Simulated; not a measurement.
Theory: DFT PBE, scalar-relativistic, plane waves, PAW. All cells share a 420 eV cutoff and Γ-centred k meshes spaced at most about 0.3 Å⁻¹ (2π included). No spin polarisation in the final relaxations.

All energies are static (0 K, no zero-point motion).

Two forms of Zn2CdO3 were relaxed alike.

A.

```yaml
crystal:
  lattice:
    - [3.35849, 0.00000, 0.00000]
    - [-1.67924, 2.90854, 0.00000]
    - [0.00000, 0.00000, 8.41730]
  atoms:
    - { symbol: Zn, position: [0.00000, 0.00000, 0.01213] }
    - { symbol: Zn, position: [0.66667, 0.33333, 0.32296] }
    - { symbol: Cd, position: [0.33333, 0.66667, 0.67324] }
    - { symbol: O, position: [0.33333, 0.66667, 0.93722] }
    - { symbol: O, position: [0.66667, 0.33333, 0.55631] }
    - { symbol: O, position: [0.00000, 0.00000, 0.24813] }
```

B.

```yaml
crystal:
  lattice:
    - [-1.68159, 1.68159, 7.25985]
    - [1.68159, -1.68159, 7.25985]
    - [1.68159, 1.68159, -7.25985]
  atoms:
    - { symbol: Zn, position: [0.82571, 0.82571, 0.00000] }
    - { symbol: Zn, position: [0.17429, 0.17429, 0.00000] }
    - { symbol: Cd, position: [0.50000, 0.50000, 0.00000] }
    - { symbol: O, position: [0.40126, 0.90126, 0.50000] }
    - { symbol: O, position: [0.09874, 0.59874, 0.50000] }
    - { symbol: O, position: [0.75000, 0.25000, 0.50000] }
```

Question: Which form is favoured at zero pressure, and by what margin per atom?

Answer: B is lower, by 21 meV/atom. A has Zn and Cd ordered on zinc blende sites, space group P3m1 (No. 156), 13.7 Å³/atom and a gap of 0.11 eV on its mesh; B has Zn and Cd ordered on zinc blende sites, space group I-4m2 (No. 119), 13.7 Å³/atom and a gap of 0.16 eV. Counting O atoms around Cd and Zn (those within 1.25 times the shortest such distance or 1.15 times the sum of covalent radii, 1.27 where that leaves under three), A and B both have Zn 4, Cd 4. Both come from invented guesses.

Kohn–Sham gaps at this level usually fall short of measured ones. Cells relaxed within their symmetry can be saddle points.

Run times: of two of the runs behind this (PBE cell relaxation; inputs of 6 atoms), the shorter needed 71 s of wall time and the longer 5.5 min, on one thread of Arm Neoverse V2. Launch command: `dft run input.yaml --threads 1 --pin off --max-ram 2560MiB --backend cpu --events-out ev --progress --plain --runs-dir out`. The hosts were shared, and the program was a development build.
